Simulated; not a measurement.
Predict the output of the script below (unnamed code's Python interface).

Script `prototypes.py`:
```python
"""Structural preference of LiGa3 among simple prototypes."""

import warnings

import dft
import numpy as np


def fe3al(A, B, a):
    return (
        dft.Lattice.fcc(a)
        .space_group(225)
        .atom(A, (0, 0, 0))
        .atom(B, (0.5, 0.5, 0.5))
        .atom(B, (0.25, 0.25, 0.25))
        .primitive()
    )


def reo3(a_site, b_site, a):
    return (
        dft.Lattice.cubic(a)
        .space_group(221)
        .atom(a_site, (0, 0, 0))
        .atom(b_site, (0.5, 0, 0))
    )


def cu3au(A, B, a):
    return (
        dft.Lattice.cubic(a)
        .space_group(221)
        .atom(A, (0, 0, 0))
        .atom(B, (0, 0.5, 0.5))
    )


def solve(name, crystal):
    calc = (
        crystal.calculation()
        .functional(dft.Functional.PBESOL)
        .basis(19 * dft.Ha)
        .scf(tolerance=1e-10)
        .kpoints(spacing=0.16)
        .occupations("gaussian", width=0.1)
        .stress()
        .band_table()
    )
    calc = calc.relax(force_tolerance=0.01, cell=True)
    return calc.run()

def relaxed_twice(name, crystal):
    # the second pass draws mesh and plane waves anew for the relaxed cell
    first = solve(name, crystal)
    again = dft.Crystal(lattice=dft.Lattice.of(first.lattice.cell_ang))
    for site in first.report["lattice"]["sites"]:
        again = again.atom(site["symbol"], site["position_frac"])
    return solve(name, again)


def volume_per_atom(outcome):
    return abs(np.linalg.det(outcome.lattice.cell_ang)) / len(outcome.lattice.sites)


def pressure_gpa(outcome):
    return float(np.trace(outcome.report["stress_gpa"]) / 3)

# starting lattice constants are rough guesses; the relaxation finds the rest
warnings.simplefilter("ignore", dft.DeckWarning)

phases = {}
phases["Fe3Al"] = fe3al("Li", "Ga", 6.46)
phases["ReO3"] = reo3("Li", "Ga", 4.44)
phases["Cu3Au"] = cu3au("Li", "Ga", 4.07)

done = {}
for name, crystal in phases.items():
    done[name] = relaxed_twice(name, crystal)
    print(f"{name}: {done[name].report['energy_sigma0_ev']:.4f} eV, {len(done[name].lattice.sites)} atoms")

energy = {name: o.report["energy_sigma0_ev"] / len(o.lattice.sites) for name, o in done.items()}
lowest = min(energy.values())
rows = [(name, len(o.lattice.sites), 1000 * (energy[name] - lowest), volume_per_atom(o), pressure_gpa(o)) for name, o in done.items()]
rows.sort(key=lambda row: row[2])
print("| phase | atoms | dE (meV/atom) | V (A^3/atom) | P (GPa) |")
print("| --- | --- | --- | --- | --- |")
for row in rows:
    print(f"| {row[0]} | {row[1]:d} | {row[2]:.1f} | {row[3]:.3f} | {row[4]:.2f} |")
print("lowest in energy:", rows[0][0])
```

```console
$ python prototypes.py
Fe3Al: -11433.1110 eV, 4 atoms
ReO3: -11430.5204 eV, 4 atoms
Cu3Au: -11433.3950 eV, 4 atoms
| phase | atoms | dE (meV/atom) | V (A^3/atom) | P (GPa) |
| --- | --- | --- | --- | --- |
| Cu3Au | 4 | 0.0 | 15.903 | -0.00 |
| Fe3Al | 4 | 71.0 | 16.669 | -0.00 |
| ReO3 | 4 | 718.6 | 23.292 | 0.01 |
lowest in energy: Cu3Au
```

Notes:
- Absolute energies stand on the zero of these potentials, so only differences at equal settings mean something.
- Pressure is positive in compression.
- The meshes are coarse for the metals among these phases, whose energies can be off by up to 40 meV an atom.
- The cells are built on prototypes, so most aren't the phase found in nature. Rows bear the name of their start, and a relaxation keeps or raises the symmetry. Differences under about 40 meV an atom lie within the error of mesh and functional.
- Hardware and time: 2.6 min on 1 thread of Intel(R) Xeon(R) Platinum 8259CL CPU @ 2.50GHz (Skylake/Cascade Lake), with other jobs on the host, peak memory 0.56 GiB.
